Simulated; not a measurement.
**Relaxing BiSb in the wurtzite type**

First guess:

```
CELL_PARAMETERS angstrom
4.55586 0.00000 0.00000
-2.27793 3.94549 0.00000
0.00000 0.00000 7.42605
ATOMIC_POSITIONS crystal
Sb 0.33333 0.66667 0.00000
Sb 0.66667 0.33333 0.50000
Bi 0.33333 0.66667 0.37600
Bi 0.66667 0.33333 0.87600
```

Theory: DFT, PBE, PAW with the program's default frozen-core files, scalar-relativistic.

Cell and atoms relax within the symmetry of the start on a 9×9×5 k mesh with 0.08 eV Fermi–Dirac smearing.

The start is built from a prototype, known or not as a phase of this compound; the cutoff is 420 eV.

No spin–orbit coupling, which matters for the heavy atoms here.

(1) What is the pressure of the first guess?

(2) What does it relax to?

(3) How much energy does the relaxation release?

Results:

(1) 18.74 GPa.

(2) a = 5.360 Å, b = 5.360 Å, c = 6.873 Å, α = 90.00°, β = 90.00°, γ = 120.00° (conventional cell), 42.75 Å³ per atom:
```cif
data_structure
_symmetry_space_group_name_H-M 'P6_3mc'
_symmetry_Int_Tables_number 186
_cell_length_a 5.3598
_cell_length_b 5.3598
_cell_length_c 6.8726
_cell_angle_alpha 90.000
_cell_angle_beta 90.000
_cell_angle_gamma 120.000
_cell_volume 170.98
loop_
_atom_site_label
_atom_site_type_symbol
_atom_site_symmetry_multiplicity
_atom_site_Wyckoff_symbol
_atom_site_fract_x
_atom_site_fract_y
_atom_site_fract_z
_atom_site_occupancy
Sb1 Sb 2 b 0.33333 0.66667 0.97053 1
Bi1 Bi 2 b 0.33333 0.66667 0.40547 1
```

(3) 581 meV/atom.

Time and hardware: the run behind this (4 atoms in its input) needed 3.7 min on one thread (processor not recorded). The program was a development build.
